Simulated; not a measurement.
**How settings move the G0W0 gap of CdBr2 (fluorite)**

CdBr2 in the fluorite structure, relaxed with r2SCAN; one-shot G0W0 without spin-orbit coupling. The calculation is spin-unpolarised, and the structure need not be a phase that has been made.

Space group Fm-3m (No. 225). a = 6.941 Å, b = 6.941 Å, c = 6.941 Å, α = 90.00°, β = 90.00°, γ = 90.00°

| atom | site | symmetry | x | y | z |
| --- | --- | --- | --- | --- | --- |
| Cd | 4a | m-3m | 0.0000 | 0.0000 | 0.0000 |
| Br | 8c | -43m | 0.2500 | 0.7500 | 0.7500 |

Gaps are read over the mesh points alone. G0W0 values are finite-basis, finite-mesh values.

| start | potentials | frequency model | mesh | empty bands | screening cutoff (eV) | Kohn-Sham gap (eV) | G0W0 gap (eV) |
| --- | --- | --- | --- | --- | --- | --- | --- |
| PBE | PAW | contour deformation | 4×4×4 | 189 | 100 | 0.31 | 1.22 |
| PBE | PAW | contour deformation | 4×4×4 | 458 | 180 | 0.31 | 1.31 |
| PBE | PAW | contour deformation | 4×4×4 | 889 | 260 | 0.31 | 1.34 |
| HSE06 | PAW | contour deformation | 4×4×4 | 458 | 180 | 1.41 | 2.09 |
| r2SCAN | PAW | contour deformation | 4×4×4 | 458 | 180 | 0.92 | 1.75 |
| PBE0 | PAW | contour deformation | 4×4×4 | 458 | 180 | 2.07 | 2.32 |
| PBE | PAW | Godby-Needs pole | 4×4×4 | 458 | 180 | 0.31 | 1.38 |
| PBE | PAW | contour deformation | 6×6×6 | 135 | 80 | 0.31 | 1.26 |
| PBE | norm-conserving | contour deformation | 4×4×4 | 458 | 180 | 0.31 | 1.23 |

Over the mesh points the PBE gap of 0.31 eV becomes a quasiparticle gap of 1.34 eV (W to Γ), a change of +1.03 eV. Renormalisation factors Z lie between 0.69 and 0.77.

Raising bands and cutoff together moves the gap by +0.09 eV (100 to 180 eV), then +0.03 eV (180 to 260 eV); the last step is small, which bounds nothing strictly. Starting from HSE06 (1.41 eV against PBE's 0.31 eV) gives 2.09 eV, +0.78 eV from G0W0@PBE at the same screening cutoff. Starting from r2SCAN (0.92 eV against PBE's 0.31 eV) gives 1.75 eV, +0.44 eV from G0W0@PBE at the same screening cutoff. Starting from PBE0 (2.07 eV against PBE's 0.31 eV) gives 2.32 eV, +1.01 eV from G0W0@PBE at the same screening cutoff. The Godby-Needs plasmon pole differs from contour deformation by +0.07 eV. Norm-conserving potentials (wave cutoff 1071 eV against 420 eV) shift the quasiparticle gap by -0.08 eV and the PBE gap by 0.00 eV. r2SCAN runs take a wave cutoff of 500 eV.

The program warns that the k mesh is coarse for exact exchange in some of these runs, so their gaps aren't converged.

With a shallow d shell on the cation, G0W0 converges slowly in bands and cutoff, so these values are in doubt.

Timing: 9 timed runs behind this (inputs of 3 atoms) needed 8.6 to 35 s of wall time each (median 16 s), on one NVIDIA H100 GPU, with 2 threads of AMD EPYC 7R13 (Zen 3). The hosts were shared with other jobs. The program was a development build.
